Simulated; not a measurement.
## Mn₃Ge: converged, but where?

Mn₃Ge is taken as a test cell of our own (not relaxed), 4 atoms in the cell.

The calculation used a development build ahead of 0.2.0, DFT, PBE, PAW (an earlier, harder data set), plane waves, scalar-relativistic.

```yaml
crystal:
  lattice:
    - [3.9035, 0.0, 0.0]
    - [0.0, 3.9035, 0.0]
    - [0.0, 0.0, 3.9035]
  atoms:
    - { symbol: Ge, position: [0.0, 0.0, 0.0] }
    - { symbol: Mn, position: [0.5, 0.5, 0.0], spin: 4.0 }
    - { symbol: Mn, position: [0.5, 0.0, 0.5], spin: -4.0 }
    - { symbol: Mn, position: [0.0, 0.5, 0.5], spin: 4.0 }
hamiltonian:
  xc: pbe
  pseudopotentials: { kind: paw }
kpoints:
  mp_grid: { grid: [1, 1, 1], shift: [0, 0, 0] }
magnetization:
  spin_polarized: true
scf:
  occupations: { method: fermi_dirac }
  mixing: { algorithm: broyden }
```

Settings in force: cutoff 820 eV, smearing width 0.1 eV; Broyden mixing, default search for lower states.

The run converged after 20 iterations in all: ferrimagnetic, site moments Ge1 0.21, Mn2 2.71, Mn3 -3.50, Mn4 2.71 μB, total 2.50 μB per cell.

One k-point is far from converged for this cell: the case tests the SCF and predicts nothing for the material.

Site moments are taken inside atomic spheres and don't add up to the total.

Problem. The run converged. Is this the lowest state of the cell, and if not, what lies lower and how is it reached?

Solution. No. A state 12.8 meV/atom (0.051 eV per cell) lower exists in this cell: ferromagnetic, site moments Ge1 0.49, Mn2 2.29, Mn3 2.29, Mn4 2.29 μB, total 8.01 μB per cell. It was reached from: standard search for lower states [Mn2 4.00, Mn3 -4.00, Mn4 4.00 μB]; full search for lower states [Mn2 4.00, Mn3 -4.00, Mn4 4.00 μB]. “Lowest” means lowest among the runs made in this cell. Sign patterns typed on Mn2 Mn3 Mn4: +-+; other orders that fit weren't typed. No run without spin polarisation was made.

Time and hardware: 3 timed runs behind this (PBE single point; inputs of 4 atoms) took 4.7 to 35 s of wall time each, on 2 threads (processor not recorded).
